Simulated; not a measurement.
# LuBi₂ClO₄: reading a single point

```xyz
8
Lattice="3.9265 0.0069 0.0028 0.0069 3.9531 0.0009 0.0066 0.0020 9.1198" Properties=species:S:1:pos:R:3 pbc="T T T"
Cl    0.0304    3.7054    4.4499
Lu    0.0707    3.9421    0.1239
O     1.9573    0.0652    7.7756
O     0.3681    2.0456    7.8634
O     2.2716    3.8575    1.3400
O     3.9029    1.9931    1.3067
Bi    2.1159    2.1409    6.6803
Bi    1.8633    1.8663    2.6001
```

Level: PBE, no spin polarisation; 420 eV; 5×5×2 (shifted by 0.5, 0, 0 steps) mesh; fermi-dirac occupations (width 0.1 eV); the program, fixed geometry.

- Forces: The largest is on O5: 3.38 eV/Å, components (-2.81, 0.37, 1.84). It makes 171° with the line to a nearest neighbour, Lu2 at 2.11 Å, pointing away from it.
- Charges: Bader charges in e: Lu +2.21, Bi +1.72, Cl -0.75, O -1.22. In the mean Lu gives up most and O takes most.
- Band edges: Within 0.7 eV of the edges, the states project mainly on O p (83 %) below the gap and on Bi p (65 %) and O p (16 %) above it.
- Electronic structure: The gap on the k mesh is 1.48 eV; the mesh may miss the band edges, so the true gap of this level can be smaller.
- Formation energy: -1.85 eV an atom against the elements' usual phases (free molecules for gases, crystals otherwise, with no correction for O₂ or N₂), so it is bound against them; other compounds may still compete. Relaxing would lower it.

Origin: a known structure type with other elements, at an estimated volume, so it need not be a known compound. Caveats: an odd or shifted mesh can miss the band edges, so this level's true gap may be smaller; no spin-orbit coupling, which can shift this gap by tenths of an eV; atoms or cell far from equilibrium.

The run behind this (8 atoms in its input) needed 64 s of wall time on one thread (processor not recorded). The program was a development build.
